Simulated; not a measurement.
# CoN, rocksalt type: two electronic states of one cell

An SCF can end in more than one state. Here CoN, rocksalt type, a borrowed structure type, volume estimated, is run from each state found earlier: which lies lowest, and what else changes?

Program: an electronic-structure code. Level of theory: DFT, PBEsol, with U_eff = 4.26 eV on Co d, plane waves, PAW. These are calculated values, not measurements.

## 1. The system as given

The structure is cubic, space group Fm-3m (No. 225). Conventional cell: a = 4.124 Å, b = 4.124 Å, c = 4.124 Å, α = 90.00°, β = 90.00°, γ = 90.00°. Co (site symmetry m-3m) is surrounded by 6 N at 2.06 Å. Around N (site symmetry m-3m) lie 6 Co at 2.06 Å.

Symmetry-reduced, conventional setting; the input below types the cell that was run:

```cif
data_structure
_symmetry_space_group_name_H-M 'Fm-3m'
_symmetry_Int_Tables_number 225
_cell_length_a 4.1243
_cell_length_b 4.1243
_cell_length_c 4.1243
_cell_angle_alpha 90.000
_cell_angle_beta 90.000
_cell_angle_gamma 90.000
_cell_volume 70.15
loop_
_atom_site_label
_atom_site_type_symbol
_atom_site_symmetry_multiplicity
_atom_site_Wyckoff_symbol
_atom_site_fract_x
_atom_site_fract_y
_atom_site_fract_z
_atom_site_occupancy
Co1 Co 4 a 0.00000 0.00000 0.00000 1
N1 N 4 b 0.50000 0.00000 0.00000 1
```

The states: A, Co1 up, Co2 down (collinear spin); B, Co1 down, Co2 down (collinear spin). Each run reads its own saved solution as saved_state.

## 2. State A: the run

input.yaml

```yaml
crystal:
  lattice:
    - [4.12426558, 2.06213279, 2.06213279]
    - [2.06213279, 4.12426558, 2.06213279]
    - [2.06213279, 2.06213279, 4.12426558]
  atoms:
    - { symbol: Co, position: [0.0, 0.0, 0.0], spin: 4.0 }
    - { symbol: Co, position: [0.5, 0.5, 0.5], spin: -4.0 }
    - { symbol: "N", position: [0.25, 0.25, 0.25] }
    - { symbol: "N", position: [0.75, 0.75, 0.75] }
  symmetry: { detect: false, time_reversal: true }
kpoints:
  mp_grid: { grid: [7, 7, 7], shift: [0, 0, 0] }
magnetization:
  spin_polarized: true
scf:
  occupations: { method: fermi_dirac, width: 0.0214 }
  lower_state_search: "off"
  max_iter: 200
hamiltonian:
  pseudopotentials: { kind: paw }
  xc: pbesol
  hubbard:
    projectors: all-electron-ortho-atomic
    sites: [{ species: Co, l: d, u_eff: 4.26 }]
basis:
  ecutwfc: 420
  fft_grid_basis: typed
output:
  forces: true
  stress: true
  eigenvalues: true
  bader: true
  populations: true
  elf: true
  write_potential: true
  volumetric_format: npy
  dos:
    e_range: [-12, 8]
    de: 0.05
    projected: { site_lists: { Co: [Co], "N": ["N"] } }
checkpoint:
  read: saved_state
```

## 4. Run from state B

Changes to input.yaml since step 2:

```diff
@@ -13,2 +13,13 @@
   mp_grid: { grid: [7, 7, 7], shift: [0, 0, 0] }
+  band_path:
+    path:
+      - [0.0, 0.0, 0.0]
+      - [0.5, 1.0, 0.5]
+      - [0.875, 1.25, 0.875]
+      - [1.125, 1.125, 0.75]
+      - [0.0, 0.0, 0.0]
+      - [1.0, 1.0, 1.0]
+      - [1.0, 1.25, 0.75]
+      - [0.5, 1.0, 0.5]
+    npoints: 8
 magnetization:
```

(Steps that only read results are left out.)

Q: Predict the outcome of this session. Wanted: for each run, free energy; largest site moment; size of the net moment; gap; pressure; largest force.

The runs gave:

```csv
state,free energy (meV/atom),largest site moment (μB),size of the net moment (μB/cell),gap (eV),pressure (GPa),largest force (eV/Å),SCF cycles
A,162.6,2.31,1.45,metal,-3.5,1.73,21
B,0.0,2.08,4.00,half-metal,1.4,0.08,17
```

What this shows: State B wins by 162.6 meV per atom over A. They differ in kind: A is a metal, B is a half-metal. The atoms are far from rest (forces to 1.7 eV/Å), so order and character hold for this geometry alone. At the same volume their pressures differ by 4.8 GPa. Every run converged, so convergence alone does not show that a state is the lowest.

Limits of this run: the k mesh is coarse for a cell without a gap.

Two timed runs behind this (inputs of 4 atoms) needed 2.3 min of wall time each, on one thread (processor not recorded). The program was a development build.
